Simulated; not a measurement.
Theory: DFT PBE, scalar-relativistic, plane waves, PAW. Settings: cutoff 420 eV, Γ-centred meshes spaced at most about 0.3 Å⁻¹ (2π included), Gaussian smearing. No spin polarisation.

Temperature and zero-point effects are left out.

**Question.** Order these relaxed structures of LiBeF₃ by energy, lowest first, with the energy over the lowest of them.
1.

```cif
data_structure
_symmetry_space_group_name_H-M 'Cm'
_symmetry_Int_Tables_number 8
_cell_length_a 16.7313
_cell_length_b 2.8178
_cell_length_c 4.6985
_cell_angle_alpha 90.000
_cell_angle_beta 93.774
_cell_angle_gamma 90.000
_cell_volume 221.03
loop_
_atom_site_label
_atom_site_type_symbol
_atom_site_symmetry_multiplicity
_atom_site_Wyckoff_symbol
_atom_site_fract_x
_atom_site_fract_y
_atom_site_fract_z
_atom_site_occupancy
Li1 Li 2 a 0.15204 0.50000 0.40902 1
Li2 Li 2 a 0.35356 0.00000 0.47203 1
Be1 Be 2 a 0.00426 0.00000 0.60134 1
Be2 Be 2 a 0.23873 0.00000 0.94607 1
F1 F 2 a 0.07954 0.00000 0.42093 1
F2 F 2 a 0.42185 0.50000 0.42763 1
F3 F 2 a 0.19285 0.50000 0.83925 1
F4 F 2 a 0.31946 0.00000 0.83583 1
F5 F 2 a 0.00877 0.50000 0.77111 1
F6 F 2 a 0.23567 0.00000 0.27677 1
```

2.

```cif
data_structure
_symmetry_space_group_name_H-M 'Pm-3m'
_symmetry_Int_Tables_number 221
_cell_length_a 3.4978
_cell_length_b 3.4978
_cell_length_c 3.4978
_cell_angle_alpha 90.000
_cell_angle_beta 90.000
_cell_angle_gamma 90.000
_cell_volume 42.79
loop_
_atom_site_label
_atom_site_type_symbol
_atom_site_symmetry_multiplicity
_atom_site_Wyckoff_symbol
_atom_site_fract_x
_atom_site_fract_y
_atom_site_fract_z
_atom_site_occupancy
Li1 Li 1 b 0.50000 0.50000 0.50000 1
Be1 Be 1 a 0.00000 0.00000 0.00000 1
F1 F 3 d 0.50000 0.00000 0.00000 1
```

**Answer.** 1 (0 meV/atom), 2 (253 meV/atom). Forms: cell 1 Cm; cell 2 cubic perovskite type, Pm-3m. Counting F atoms around Be and Li (those within 1.25 times the shortest such distance or 1.15 times the sum of covalent radii; a plus sign parts nearer from farther groups; the shortest distance is added where it is long for a bond; a slash parts the counts of unlike sites): cell 1 has Li 3+1/2+3, Be 4; cell 2 has Li 12 from 2.5 Å, Be 6. Origin: cell 1, invented, then shaken at random and relaxed again; cell 2, invented. Shaken at random and relaxed again, cell 2 falls into a cell with space group Amm2 (No. 38), 295 meV/atom lower and the lowest form computed, so it is a saddle point or a shallow minimum.

Cells without such a test can be saddle points. Some candidate types were left out of the draw beforehand, so a known form may be missing.
